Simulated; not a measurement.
Level of theory: DFT PBE, scalar-relativistic, plane waves, PAW. Settings: cutoff 420 eV, Γ-centred meshes spaced at most about 0.3 Å⁻¹, and about 0.25 Å⁻¹ or finer for metals (2π included), Gaussian smearing. Spin is collinear.

Each guess is relaxed in cell and atoms at zero pressure, on a coarse mesh first where it starts far from rest and then on a converged one. The steps can't lower the symmetry of the start, but it can rise. Energies are static (0 K, no zero-point motion).

Two unrelaxed guesses for InRhC4N4:

Guess 1. (collinear spin from parallel moments)

```
In Rh C N
1.0
     5.98654    0.00000    0.00000
     0.00000    5.98654    0.00000
     0.00000    0.00000    5.98654
In Rh C N
1 1 4 4
Direct
  0.50000 0.50000 0.50000
  0.00000 0.00000 0.00000
  0.18488 0.18488 0.18488
  0.18488 0.81512 0.81512
  0.81512 0.18488 0.81512
  0.81512 0.81512 0.18488
  0.29771 0.29771 0.29771
  0.29771 0.70229 0.70229
  0.70229 0.29771 0.70229
  0.70229 0.70229 0.29771
```

Guess 2. (collinear spin from parallel moments)

```
In Rh C N
1.0
     5.97962    0.00000    0.00000
     0.00000    5.97962    0.00000
     0.00000    0.00000    5.97962
In Rh C N
1 1 4 4
Cartesian
  0.0000 0.0000 0.0000
  2.9898 2.9898 2.9898
  1.1553 1.1553 1.1553
  1.1553 4.8244 4.8244
  4.8244 1.1553 4.8244
  4.8244 4.8244 1.1553
  1.8308 1.8308 1.8308
  1.8308 4.1488 4.1488
  4.1488 1.8308 4.1488
  4.1488 4.1488 1.8308
```

Problem. Which guess leads to the lower structure, and by how much?

Solution. Guess 1 ends lower, by 135 meV/atom. Guess 1: P-43m at 21.5 Å³/atom → P-43m at 22.3 Å³/atom; Guess 2: P-43m at 21.4 Å³/atom → P-43m at 24.2 Å³/atom. The shortest distance is 1.18 Å (C–N) in the end of guess 1 and 1.17 Å (C–N) in the end of guess 2. End of guess 1. Conventional cell: a = 6.061 Å. Around In lie 4 N at 2.08 Å; around Rh lie 4 C at 1.99 Å; C is surrounded by 1 N at 1.18 Å and 1 Rh at 1.99 Å; N has 1 C at 1.18 Å and 1 In at 2.08 Å. End of guess 2. Conventional cell: a = 6.233 Å. In is surrounded by 4 C at 2.16 Å; Rh is surrounded by 4 N at 2.07 Å; C has 1 N at 1.17 Å and 1 In at 2.16 Å; N is surrounded by 1 C at 1.17 Å and 1 Rh at 2.07 Å.

Ends held by symmetry can be saddle points. Even the lowest of the cells shown lies +0.53 eV/atom against the elements. Another magnetic order may lie lower. Some structure types and database cells were kept out of the candidates from the start, so a known form may be missing.
